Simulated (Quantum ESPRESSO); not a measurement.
# TiP (F-43m) in Quantum ESPRESSO: further runs

The runs below take TiP through phonons, with revPBE, vdW-DF-cx.

Program: Quantum ESPRESSO 7.5. These are calculated values, not measurements. Logs are shortened: lines on timing, memory, paths and dates and some standing lists are left out, and cuts for length are marked.

## 1. Starting point

The structure is cubic, space group F-43m (No. 216). The conventional cell has a = 5.551 Å, b = 5.551 Å, c = 5.551 Å, α = 90.00°, β = 90.00°, γ = 90.00°. Ti (site symmetry -43m) has 4 P at 2.40 Å as nearest neighbours. P (site symmetry -43m) has 4 Ti at 2.40 Å as nearest neighbours.

The cell was built by a generator and needn't be a form met in nature.

## 2. Phonons, revPBE

File pw.in:

```
&CONTROL
  calculation = 'scf'
  prefix = 'pwscf'
  outdir = './tmp'
  pseudo_dir = './pseudo'
  tprnfor = .true.
  tstress = .true.
  disk_io = 'low'
/
&SYSTEM
  ibrav = 0
  nat = 2
  ntyp = 2
  ecutwfc = 45
  ecutrho = 360
  nbnd = 15
  input_dft = 'revpbe'
  occupations = 'smearing'
  smearing = 'mv'
  degauss = 0.01469973
/
&ELECTRONS
  conv_thr = 4d-10
  electron_maxstep = 120
  mixing_beta = 0.5
/
ATOMIC_SPECIES
Ti    47.8670 ti_pbe_v1.4.uspp.F.UPF
P     30.9738 p_pbe_v1.5.uspp.F.UPF
CELL_PARAMETERS angstrom
   0.0000000000    2.7753000000    2.7753000000
   2.7753000000    0.0000000000    2.7753000000
   2.7753000000    2.7753000000    0.0000000000
ATOMIC_POSITIONS angstrom
Ti     2.7753000000    2.7753000000    2.7753000000
P      1.3876500000    1.3876500000    1.3876500000
K_POINTS automatic
7 7 7 0 0 0
```

File relax.in:

```
&CONTROL
  calculation = 'vc-relax'
  prefix = 'pwscf'
  outdir = './tmp'
  pseudo_dir = './pseudo'
  tprnfor = .true.
  tstress = .true.
  disk_io = 'low'
  nstep = 40
  forc_conv_thr = 0.0001
  etot_conv_thr = 1d-06
/
&SYSTEM
  ibrav = 0
  nat = 2
  ntyp = 2
  ecutwfc = 45
  ecutrho = 360
  nbnd = 15
  input_dft = 'revpbe'
  occupations = 'smearing'
  smearing = 'mv'
  degauss = 0.01469973
/
&ELECTRONS
  conv_thr = 4d-10
  electron_maxstep = 120
  mixing_beta = 0.5
/
&IONS
  ion_dynamics = 'bfgs'
/
&CELL
  cell_dynamics = 'bfgs'
  press = 0
  press_conv_thr = 0.2
/
ATOMIC_SPECIES
Ti    47.8670 ti_pbe_v1.4.uspp.F.UPF
P     30.9738 p_pbe_v1.5.uspp.F.UPF
CELL_PARAMETERS angstrom
   0.0000000000    2.7753000000    2.7753000000
   2.7753000000    0.0000000000    2.7753000000
   2.7753000000    2.7753000000    0.0000000000
ATOMIC_POSITIONS angstrom
Ti     2.7753000000    2.7753000000    2.7753000000
P      1.3876500000    1.3876500000    1.3876500000
K_POINTS automatic
7 7 7 0 0 0
```

File scf2.in:

```
&CONTROL
  calculation = 'scf'
  prefix = 'pwscf'
  outdir = './tmp'
  pseudo_dir = './pseudo'
  tprnfor = .true.
  tstress = .true.
  disk_io = 'low'
/
&SYSTEM
  ibrav = 0
  nat = 2
  ntyp = 2
  ecutwfc = 45
  ecutrho = 360
  nbnd = 15
  input_dft = 'revpbe'
  occupations = 'smearing'
  smearing = 'mv'
  degauss = 0.01469973
/
&ELECTRONS
  conv_thr = 1d-13
  electron_maxstep = 120
  mixing_beta = 0.5
  startingpot = 'file'
  startingwfc = 'file'
/
ATOMIC_SPECIES
Ti    47.8670 ti_pbe_v1.4.uspp.F.UPF
P     30.9738 p_pbe_v1.5.uspp.F.UPF
CELL_PARAMETERS angstrom
   0.0000000000    2.7893144684    2.7893144684
   2.7893144684    0.0000000000    2.7893144684
   2.7893144684    2.7893144684    0.0000000000
ATOMIC_POSITIONS angstrom
Ti     2.7893144684    2.7893144684    2.7893144684
P      1.3946572342    1.3946572342    1.3946572342
K_POINTS automatic
7 7 7 0 0 0
```

File ph.in:

```
phonons of TiP
&INPUTPH
  prefix = 'pwscf'
  outdir = './tmp'
  tr2_ph = 1d-18
  fildyn = 'dyn'
  niter_ph = 90
  alpha_mix(1) = 0.4
/
0.0000000000 0.0000000000 0.0000000000
```

File dynmat.in:

```
&INPUT
  fildyn = 'dyn'
  asr = 'crystal'
  filout = 'dynmat.disp'
  fileig = 'dynmat.eig'
/
```

Potentials or basis: GBRV 1.5 PBE.

Started as:

```bash
OMP_NUM_THREADS=1 pw.x -in pw.in > pw.out
OMP_NUM_THREADS=1 pw.x -in relax.in > relax.out
OMP_NUM_THREADS=1 pw.x -in scf2.in > scf2.out
OMP_NUM_THREADS=1 ph.x -in ph.in > ph.out
OMP_NUM_THREADS=1 dynmat.x -in dynmat.in > dynmat.out
```

pw.out:

```text
This program is part of the open-source Quantum ESPRESSO suite
     for quantum simulation of materials; please cite
         "P. Giannozzi et al., J. Phys.:Condens. Matter 21 395502 (2009);
         "P. Giannozzi et al., J. Phys.:Condens. Matter 29 465901 (2017);
         "P. Giannozzi et al., J. Chem. Phys. 152 154105 (2020);
     in publications or presentations arising from this work. More details at

     IMPORTANT: XC functional enforced from input :
     Exchange-correlation= REVPBE
                           (   1   4   4   4   0   0   0)
     Any further DFT definition will be discarded
     Please, verify this is what you really want

     Message from routine setup:
     using ibrav=0 with symmetry is DISCOURAGED, use correct ibrav instead

     G-vector sticks info
     --------------------
     sticks:   dense  smooth     PW     G-vecs:    dense   smooth      PW
     Sum        1369     673    211                33319    11791    1989

     Using Slab Decomposition

     bravais-lattice index     =            0
     lattice parameter (alat)  =       7.4169  a.u.
     unit-cell volume          =     288.5070 (a.u.)^3
     number of atoms/cell      =            2
     number of atomic types    =            2
     number of electrons       =        17.00
     number of Kohn-Sham states=           15
     kinetic-energy cutoff     =      45.0000  Ry
     charge density cutoff     =     360.0000  Ry
     scf convergence threshold =      4.0E-10
     mixing beta               =       0.5000
     number of iterations used =            8  plain     mixing
     Exchange-correlation= REVPBE
                           (   1   4   4   4   0   0   0)

     celldm(1)=   7.416924  celldm(2)=   0.000000  celldm(3)=   0.000000
     celldm(4)=   0.000000  celldm(5)=   0.000000  celldm(6)=   0.000000

     crystal axes: (cart. coord. in units of alat)
               a(1) = (   0.000000   0.707107   0.707107 )
               a(2) = (   0.707107   0.000000   0.707107 )
               a(3) = (   0.707107   0.707107   0.000000 )

     reciprocal axes: (cart. coord. in units 2 pi/alat)
               b(1) = ( -0.707107  0.707107  0.707107 )
               b(2) = (  0.707107 -0.707107  0.707107 )
               b(3) = (  0.707107  0.707107 -0.707107 )

     PseudoPot. # 1 for Ti read from file:
     ti_pbe_v1.4.uspp.F.UPF
     Pseudo is Ultrasoft + core correction, Zval = 12.0
     Generated by new atomic code, or converted to UPF format
     Using radial grid of  851 points,  6 beta functions with:
                l(1) =   0
                l(2) =   0
                l(3) =   1
                l(4) =   1
                l(5) =   2
                l(6) =   2
     Q(r) pseudized with  6 coefficients,  rinner =    1.000   1.000   1.000
                                                       1.000   1.000

     PseudoPot. # 2 for P  read from file:
     p_pbe_v1.5.uspp.F.UPF
     Pseudo is Ultrasoft + core correction, Zval =  5.0
     Generated by new atomic code, or converted to UPF format
     Using radial grid of  903 points,  6 beta functions with:
                l(1) =   0
                l(2) =   0
                l(3) =   1
                l(4) =   1
                l(5) =   2
                l(6) =   2
     Q(r) pseudized with  8 coefficients,  rinner =    1.300   1.300   1.300
                                                       1.300   1.300

     atomic species   valence    mass     pseudopotential
     Ti               12.00    47.86700     Ti( 1.00)
     P                 5.00    30.97380     P ( 1.00)

     24 Sym. Ops. (no inversion) found

   Cartesian axes

     site n.     atom                  positions (alat units)
         1        Ti     tau(   1) = (   0.7071068   0.7071068   0.7071068  )
         2        P      tau(   2) = (   0.3535534   0.3535534   0.3535534  )

     number of k points=    20  Marzari-Vanderbilt smearing, width (Ry)=  0.0147
                       cart. coord. in units 2pi/alat
        k(    1) = (   0.0000000   0.0000000   0.0000000), wk =   0.0058309
        k(    2) = (   0.1010153   0.1010153  -0.1010153), wk =   0.0466472
        k(    3) = (   0.2020305   0.2020305  -0.2020305), wk =   0.0466472
        k(    4) = (   0.3030458   0.3030458  -0.3030458), wk =   0.0466472
        k(    5) = (   0.2020305  -0.0000000   0.0000000), wk =   0.0349854
        k(    6) = (   0.3030458   0.1010153  -0.1010153), wk =   0.1399417
[... 12 lines left out ...]
        k(   19) = (  -0.1010153  -0.5050763   0.7071068), wk =   0.1399417
        k(   20) = (   0.0000000  -0.4040610   0.6060915), wk =   0.1399417

     Dense  grid:    33319 G-vectors     FFT dimensions: (  45,  45,  45)

     Smooth grid:    11791 G-vectors     FFT dimensions: (  32,  32,  32)

     Check: negative core charge=   -0.000008

     Initial potential from superposition of free atoms

     starting charge      15.9998, renormalised to      17.0000

     negative rho (up, down):  1.899E-03 0.000E+00
     Starting wfcs are   14 randomized atomic wfcs +    1 random wfcs

     Self-consistent Calculation

     iteration #  1     ecut=    45.00 Ry     beta= 0.50
     Davidson diagonalization with overlap
     ethr =  1.00E-02,  avg # of iterations =  4.7

     negative rho (up, down):  2.194E-03 0.000E+00

     total energy              =    -134.66007209 Ry
     estimated scf accuracy    <       0.53904116 Ry

     iteration #  2     ecut=    45.00 Ry     beta= 0.50
     Davidson diagonalization with overlap
     ethr =  3.17E-03,  avg # of iterations =  2.6

     negative rho (up, down):  1.385E-03 0.000E+00

     total energy              =    -134.67367778 Ry
     estimated scf accuracy    <       1.15683630 Ry

     iteration #  3     ecut=    45.00 Ry     beta= 0.50
     Davidson diagonalization with overlap
     ethr =  3.17E-03,  avg # of iterations =  1.9

     negative rho (up, down):  1.076E-03 0.000E+00

     total energy              =    -134.88236163 Ry
     estimated scf accuracy    <       0.03106629 Ry

     iteration #  4     ecut=    45.00 Ry     beta= 0.50
     Davidson diagonalization with overlap
     ethr =  1.83E-04,  avg # of iterations =  2.6

     negative rho (up, down):  1.016E-03 0.000E+00

     total energy              =    -134.89049119 Ry
     estimated scf accuracy    <       0.00586988 Ry

     iteration #  5     ecut=    45.00 Ry     beta= 0.50
     Davidson diagonalization with overlap
     ethr =  3.45E-05,  avg # of iterations =  1.8

     negative rho (up, down):  9.821E-04 0.000E+00

     total energy              =    -134.89105567 Ry
     estimated scf accuracy    <       0.00018915 Ry

     iteration #  6     ecut=    45.00 Ry     beta= 0.50
     Davidson diagonalization with overlap
     ethr =  1.11E-06,  avg # of iterations =  5.5

     negative rho (up, down):  9.807E-04 0.000E+00

     total energy              =    -134.89111279 Ry
     estimated scf accuracy    <       0.00002695 Ry

     iteration #  7     ecut=    45.00 Ry     beta= 0.50
     Davidson diagonalization with overlap
     ethr =  1.59E-07,  avg # of iterations =  3.2

     negative rho (up, down):  9.808E-04 0.000E+00

     total energy              =    -134.89111994 Ry
     estimated scf accuracy    <       0.00000016 Ry

     iteration #  8     ecut=    45.00 Ry     beta= 0.50
     Davidson diagonalization with overlap
     ethr =  9.19E-10,  avg # of iterations =  5.8

     negative rho (up, down):  9.813E-04 0.000E+00

     total energy              =    -134.89112071 Ry
     estimated scf accuracy    <       0.00000021 Ry

     iteration #  9     ecut=    45.00 Ry     beta= 0.50
     Davidson diagonalization with overlap
     ethr =  9.19E-10,  avg # of iterations =  1.6

     negative rho (up, down):  9.813E-04 0.000E+00

     total energy              =    -134.89112074 Ry
     estimated scf accuracy    <          9.6E-10 Ry

     iteration # 10     ecut=    45.00 Ry     beta= 0.50
     Davidson diagonalization with overlap
     ethr =  5.64E-12,  avg # of iterations =  4.0

     negative rho (up, down):  9.813E-04 0.000E+00

     End of self-consistent calculation

          k = 0.0000 0.0000 0.0000 (  1459 PWs)   bands (ev):

   -49.4531 -25.6889 -25.6889 -25.6889  -3.0346   5.3423   5.3423   5.3423
     8.5491   8.5491  11.6885  12.8253  12.8253  12.8253  15.5544

          k = 0.1010 0.1010-0.1010 (  1444 PWs)   bands (ev):

   -49.4527 -25.6962 -25.6900 -25.6900  -2.8547   5.0130   5.4149   5.4149
     8.4970   8.4970  11.5176  12.5684  12.5684  12.7118  15.4656

          k = 0.2020 0.2020-0.2020 (  1459 PWs)   bands (ev):

   -49.4516 -25.7125 -25.6924 -25.6924  -2.4102   4.3781   5.5545   5.5545
     8.5191   8.5191  10.1203  11.8973  11.8973  13.3926  15.6950

          k = 0.3030 0.3030-0.3030 (  1480 PWs)   bands (ev):

   -49.4507 -25.7256 -25.6944 -25.6944  -1.9994   3.9174   5.6329   5.6329
     8.7487   8.7487   9.0906  11.1884  11.1884  13.3636  16.2773

          k = 0.2020-0.0000 0.0000 (  1447 PWs)   bands (ev):

   -49.4525 -25.6962 -25.6915 -25.6915  -2.7947   4.9342   5.4404   5.4404
     8.2646   8.6636  11.9440  12.0286  12.0286  13.0618  14.9939

          k = 0.3030 0.1010-0.1010 (  1459 PWs)   bands (ev):

   -49.4516 -25.7083 -25.6943 -25.6940  -2.4366   4.4864   5.5272   5.5753
     8.1118   8.7589  10.5449  11.3602  11.8836  13.6677  15.2813

          k = 0.4041 0.2020-0.2020 (  1463 PWs)   bands (ev):

   -49.4507 -25.7214 -25.6974 -25.6961  -2.0043   4.1108   5.4895   5.6931
     8.3147   8.8719   9.1866  10.8353  11.2321  13.9574  15.7142

          k =-0.2020-0.4041 0.4041 (  1470 PWs)   bands (ev):

   -49.4504 -25.7252 -25.6997 -25.6957  -1.8569   4.0356   5.3934   5.7312
     8.5148   8.6778   9.0162  10.6407  11.0272  13.8850  15.8538

          k =-0.1010-0.3030 0.3030 (  1467 PWs)   bands (ev):

   -49.4510 -25.7172 -25.6987 -25.6933  -2.1416   4.2687   5.3863   5.6792
     8.3318   8.7840   9.5198  10.7496  11.8367  14.1626  15.5587

          k =-0.0000-0.2020 0.2020 (  1464 PWs)   bands (ev):

   -49.4520 -25.7043 -25.6944 -25.6908  -2.5850   4.6753   5.4244   5.5332
     8.2962   8.6330  10.9957  11.2431  12.5356  13.6105  15.5039

          k = 0.4041-0.0000 0.0000 (  1463 PWs)   bands (ev):

   -49.4511 -25.7125 -25.6975 -25.6975  -2.2013   4.2276   5.7268   5.7268
     7.7167   8.9364  10.6595  10.6595  11.0032  13.2406  15.1739

          k = 0.5051 0.1010-0.1010 (  1475 PWs)   bands (ev):

   -49.4504 -25.7204 -25.7018 -25.6997  -1.8556   4.0414   5.6828   5.8826
     7.7235   9.0145   9.2847  10.1983  10.6530  13.8933  15.3647

          k =-0.1010-0.5051 0.5051 (  1470 PWs)   bands (ev):

   -49.4500 -25.7218 -25.7080 -25.6991  -1.6708   4.2557   5.1917   5.9267
     7.7838   8.7357   8.9679  10.2481  10.4672  14.1853  16.2275

          k = 0.0000-0.4041 0.4041 (  1476 PWs)   bands (ev):

   -49.4503 -25.7188 -25.7083 -25.6963  -1.8087   4.4923   4.9012   5.8435
     8.2483   8.3927   9.3309  10.0424  11.2053  14.4048  16.1196

          k = 0.6061-0.0000 0.0000 (  1468 PWs)   bands (ev):

   -49.4499 -25.7254 -25.7023 -25.7023  -1.6542   3.7948   6.0686   6.0686
     7.4441   9.1731   9.3942   9.6479   9.6479  13.7682  14.9461

          k =-0.0000-0.6061 0.6061 (  1472 PWs)   bands (ev):

   -49.4498 -25.7252 -25.7058 -25.7020  -1.5711   3.9043   5.8246   6.0863
     7.4378   8.8597   8.9676   9.8476   9.9123  14.0512  15.2839

          k = 0.4041 0.2020 0.0000 (  1472 PWs)   bands (ev):

   -49.4508 -25.7157 -25.7010 -25.6957  -2.0796   4.2711   5.4211   5.7555
     8.0252   8.8730   9.6218  10.4337  11.5025  14.4275  15.3830

          k =-0.2020-0.4041 0.6061 (  1483 PWs)   bands (ev):

   -49.4502 -25.7213 -25.7056 -25.6982  -1.7654   4.2867   5.1487   5.8632
     8.0660   8.5403   9.1540  10.1681  10.9280  14.6217  15.6426

          k =-0.1010-0.5051 0.7071 (  1472 PWs)   bands (ev):

   -49.4499 -25.7226 -25.7061 -25.7020  -1.6355   4.0824   5.5327   6.0201
     7.5682   8.5794   9.2198   9.7473  10.4768  14.3946  15.5551

          k = 0.0000-0.4041 0.6061 (  1471 PWs)   bands (ev):

   -49.4498 -25.7199 -25.7107 -25.7014  -1.5978   4.4536   5.0151   5.9976
     7.5346   8.4810   9.1514   9.8514  10.5966  14.7466  16.2711

     the Fermi energy is     8.0870 ev

!    total energy              =    -134.89112074 Ry
     estimated scf accuracy    <          3.2E-10 Ry
     smearing contrib. (-TS)   =      -0.00078379 Ry
     internal energy E=F+TS    =    -134.89033695 Ry

     The total energy is F=E-TS. E is the sum of the following terms:
     one-electron contribution =     -63.80614292 Ry
     hartree contribution      =      35.96794224 Ry
     xc contribution           =     -24.00660724 Ry
     ewald contribution        =     -83.04552904 Ry

     convergence has been achieved in  10 iterations

     negative rho (up, down):  9.813E-04 0.000E+00

     Forces acting on atoms (cartesian axes, Ry/au):

     atom    1 type  1   force =     0.00000000   -0.00000000    0.00000000
     atom    2 type  2   force =     0.00000000    0.00000000    0.00000000

     Total force =     0.000000     Total SCF correction =     0.000000

     Computing stress (Cartesian axis) and pressure

     negative rho (up, down):  9.813E-04 0.000E+00
          total   stress  (Ry/bohr**3)                   (kbar)     P=       12.96
   0.00008807   0.00000000  -0.00000000           12.96        0.00       -0.00
   0.00000000   0.00008807  -0.00000000            0.00       12.96       -0.00
  -0.00000000  -0.00000000   0.00008807           -0.00       -0.00       12.96

=------------------------------------------------------------------------------=
   JOB DONE.
=------------------------------------------------------------------------------=
```

It took 2.9 min on 1 thread of Arm Neoverse V2, shared host; peak memory 0.16 GiB.

Results:

- Free energy: -1835.2899 eV
- Relaxed volume: 21.70 Å³/atom
- Relaxed cell: a = 3.945 Å, b = 3.945 Å, c = 3.945 Å, α = 60.00°, β = 60.00°, γ = 60.00°
- Space group after relaxing (to 0.05 Å): F-43m (No. 216)
- Pressure after relaxing: 0.0 GPa
- Band gap on the k mesh: none (metal or under the smearing width)
- Highest phonon frequency at Γ: 358 cm⁻¹

Step by step:
```csv
step,energy change (eV),largest force (eV/Å),pressure (GPa),volume (Å³)
1,0.0000,0.0000,1.30,42.75
2,-0.0018,0.0000,0.73,43.04
3,-0.0026,0.0000,0.11,43.35
4,-0.0026,0.0000,0.00,43.40
5,-0.0026,0.0000,0.00,43.40
```

Final structure:
```
Ti P
1.0
     0.00000    2.78931    2.78931
     2.78931    0.00000    2.78931
     2.78931    2.78931    0.00000
Ti P
1 1
Direct
  0.50000 0.50000 0.50000
  0.25000 0.25000 0.25000
```

Phonon frequencies in cm⁻¹ (negative: imaginary):
```
              q point        frequencies
(0.000, 0.000, 0.000)  1 1 1 358 358 358
```

Optical modes at Γ, degenerate ones joined:
| cm⁻¹ | components | symmetry | active in |
| --- | --- | --- | --- |
| 358 | 3 | T2 | IR and Raman |

Caveat: the mesh is thin for the phonons of a metal; the potentials were made for another functional, which shifts forces and pressure.

[end of part 1 of 2]
